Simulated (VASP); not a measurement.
# MgS: relaxation of the cell

MgS, F-43m (no. 216), 2 atoms in the cell. PBEsol; PAW potentials S_GW, Mg_sv_GW (PBE set).

What the run is for: choice of potentials; Relaxation passes: 2.

## Input

INCAR.step1:
```
GGA = PS
ISMEAR = 0
SIGMA = 0.03
LWAVE = False
LCHARG = False
NSW = 60
PREC = Accurate
LASPH = True
LREAL = False
ALGO = Normal
EDIFF = 1E-7
NELM = 120
GGA_COMPAT = False
IBRION = 2
ISIF = 3
EDIFFG = -0.005
NELMIN = 4
ENCUT = 650
EFERMI = MIDGAP
```

INCAR.step3, as INCAR.step1 but for:
```
- NSW = 60
- IBRION = 2
- ISIF = 3
- EDIFFG = -0.005
- NELMIN = 4
+ ISIF = 2
```

KPOINTS:
```
k-points
0
Gamma
  7 7 7
```

POSCAR.step1:
```
MgS
1.0
    0.0000000000      2.8331200468      2.8331200468
    2.8331200468      0.0000000000      2.8331200468
    2.8331200468      2.8331200468      0.0000000000
S Mg
1 1
Direct
    0.2500000000      0.2500000000      0.2500000000
    0.0000000000      0.0000000000      0.0000000000
```

Commands (each step's output is kept before the next begins):
```
cat potpaw_PBE.64/S_GW/POTCAR potpaw_PBE.64/Mg_sv_GW/POTCAR > POTCAR
cp INCAR.step1 INCAR
cp POSCAR.step1 POSCAR
mpirun -np 1 vasp_std > vasp.out
cp CONTCAR POSCAR
mpirun -np 1 vasp_std > vasp.out
cp CONTCAR POSCAR
cp INCAR.step3 INCAR
mpirun -np 1 vasp_std > vasp.out
```

## Result

- Volume (A^3): 44.858
- Pressure left (GPa): 0.01
- Ionic steps: 4
- SCF steps in all: 56

Ionic steps (each pass sets up its plane waves anew for its first cell):

| Pass | Step | Energy (eV) | Volume (A^3/atom) | Pressure (GPa) | SCF steps |
|---|---|---|---|---|---|
| 1 | 1 | -22.86579 | 22.7402 | -0.78 | 14 |
| 1 | 2 | -22.86725 | 22.3787 | 0.12 | 8 |
| 1 | 3 | -22.86730 | 22.4288 | -0.02 | 6 |
| 2 | 4 | -22.86581 | 22.4288 | 0.01 | 14 |

The volume after each pass is 22.4288, 22.4288 A^3/atom.

VASP 6.6.1 took 46 s on 1 core (AMD EPYC 9R45 (Zen 5)), a shared host.
